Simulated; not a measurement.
Equation of state of palladium, diamond

These are results of DFT, BLYP, plane waves (420 eV) with PAW, scalar-relativistic, not measurements. The PAW files were generated under PBE, with cores re-solved for the functional.

The cell is scaled uniformly from the relaxed one, with fractional coordinates and shape fixed. Energies are extrapolated to zero smearing, pressures are those at the given smearing. Magnetic state: spin not included.

| V (Å³/atom) | E − E₀ (meV/atom) | P (GPa) |
| --- | --- | --- |
| 22.983 | 82.8 | 9.97 |
| 24.028 | 32.9 | 5.78 |
| 25.072 | 7.1 | 2.52 |
| 26.117 | 0.0 | 0.00 |
| 27.162 | 7.3 | -1.94 |
| 28.206 | 25.6 | -3.44 |
| 29.251 | 52.3 | -4.59 |

(1) Fit a third-order Birch-Murnaghan equation.

Answers

(1) V₀ = 26.07 Å³/atom, B₀ = 55 GPa, B₀′ = 5.5.

Run times: 7 timed runs behind this (BLYP equation of state; inputs of 2 atoms) took 1.4 to 1.8 s of wall time each (median 1.4 s), on 2 threads of Intel Xeon 6975P-C (Granite Rapids). The hosts were shared with other jobs. The program was a development build.
